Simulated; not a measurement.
## How far is this HgS from the hull?

Level of theory: DFT PBE, scalar-relativistic, plane waves, PAW. Settings: cutoff 420 eV, Γ-centred meshes spaced at most about 0.3 Å⁻¹ (2π included), Gaussian smearing. No spin polarisation.

Formation energies are uncorrected and refer to the elements' standard structures at the same level. The references include crystalline Hg.

These are static total energies at zero pressure. Weakly bound directions are ill-defined at this level, which has no dispersion term (P3_221), and this can change margins and order among such cells. These runs have no spin–orbit coupling, which can matter for Hg. The reference form of S is held partly by dispersion forces, which this level lacks.

The competitors are the elements and 2 reference phases of this chemical system (from databases or known types: HgS, HgS4), relaxed at the same level; other known phases may be missing.

The candidate was reached from: a relaxed cell, shaken at random and relaxed again. The sheet is periodic along a and b; c holds vacuum.

```xyz
4
Lattice="7.6602 -0.2979 0.0000 -2.0507 3.5411 0.0000 0.0000 0.0000 28.3948" Properties=species:S:1:pos:R:3 pbc="T T F"
Hg    0.9376    0.3627    8.2651
Hg    4.7697    0.2104    7.7349
S     2.7031    1.3782    6.8770
S     6.5321    1.2314    9.1230
```

Question: Where does it stand against these competitors?

Answer: Not the lowest form: another structure of the same formula lies lower. Its formation energy is -0.075 eV/atom. The lowest competing phase at this composition is this:

| phase | space group | source | share of atoms | ΔE_f (eV/atom) |
| --- | --- | --- | --- | --- |
| HgS | P3_221 (No. 154) | Materials Project | 1.0000 | -0.161 |

The candidate lies 86 meV/atom above this phase. The rivals are bulk phases, so the margin includes the cost of making a free sheet. Whether it is a true minimum wasn't tested by phonons.
